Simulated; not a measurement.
## Ionic part of the dielectric constant of KLuO$_{2}$, mode by mode

The calculation used DFT PBE, scalar-relativistic, plane waves, PAW. Cutoff 420 eV, 12×12×12 k-points (Γ-centred), fixed occupations. No spin polarisation. Phonons by linear response, acoustic sum rule imposed.

Space group R-3m (No. 166), trigonal, a = 3.406 Å, c = 18.712 Å. K has 6 O at 2.78 Å, 6 K at 3.41 Å and 6 Lu at 3.69 Å; Lu has 6 O at 2.28 Å, 6 Lu at 3.41 Å and 6 K at 3.69 Å; O has 3 Lu at 2.28 Å and 3 K at 2.78 Å.

It was reached by relaxing an invented guess, and it needn't be the stable form of this composition.

The primitive cell has V = 62.67 Å³ and ε∞,xx = 3.837. Each polar mode adds Δε = (4.92064×10⁷/V)·S/ν² along x, with S its oscillator strength in e²/amu, ν in cm⁻¹ and V in Å³.

Question: From these modes, find each Δε and ε0,xx.
```json
{"ν (cm⁻¹)": "224.43", "S_xx (e²/amu)": "0.9562"}
```

Answer:
| ν (cm⁻¹) | Δε |
| --- | --- |
| 224.43 | 14.91 |

The sum is 14.91, so ε0,xx = 18.75; the run's tensor has 18.75.

Question: Where do the longitudinal modes lie for a wave vector along x?

Answer: At 496.06 cm⁻¹. The Lyddane–Sachs–Teller product Π(ν_LO/ν_TO)² = 4.89 agrees with ε0/ε∞ = 4.89.

The PBE phonon run behind this took 22 min of wall time on 3 threads of Arm Neoverse N1, with a peak memory of 3.4 GiB. The command was `dft run input.yaml --threads 3 --pin off --max-ram 7680MiB --backend cpu --events-out ev --progress --plain --runs-dir out`. The host was shared with other jobs. The program was a development build.
